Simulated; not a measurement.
A crystal relaxed with r2SCAN in a plane-wave code has space group Pm-3m (No. 221) and a = 3.849 Å.

```json
{"atom": "Xx", "site": "1a", "x": "0.0000", "y": "0.0000", "z": "0.0000"}
{"atom": "O", "site": "1b", "x": "0.5000", "y": "0.5000", "z": "0.5000"}
{"atom": "Li", "site": "3c", "x": "0.5000", "y": "0.5000", "z": "0.0000"}
```

r2SCAN gives a direct gap of 5.61 eV at M. With HSE06 the gap is 6.43 eV and direct, at M. With PBE the gap is 4.89 eV and direct, at M. Meshes: r2SCAN 6×6×6, HSE06 4×4×4, PBE 6×6×6. r2SCAN's ε∞ is 3.0 in all directions.

Question: Which element is Xx?
A. Cl
B. F
C. Br
D. H

Answer: A. Xx is Cl: antiperovskite Li3ClO. Cl has 12 Li at 2.72 Å; O has 6 Li at 1.92 Å; Li has 2 O at 1.92 Å and 4 Cl at 2.72 Å.

Simulation only: spin-unpolarised, and no claim that this is the phase found in nature.

The meshes of the hybrids are coarse, so their gaps aren't converged to the digits shown.

Cost: 8 timed runs behind this (inputs of 5 atoms) took 0.65 to 19 s of wall time each (median 4.3 s), on 4 threads of Intel Xeon Platinum 8259CL (Skylake/Cascade Lake). The hosts were shared with other jobs. The program was a development build.
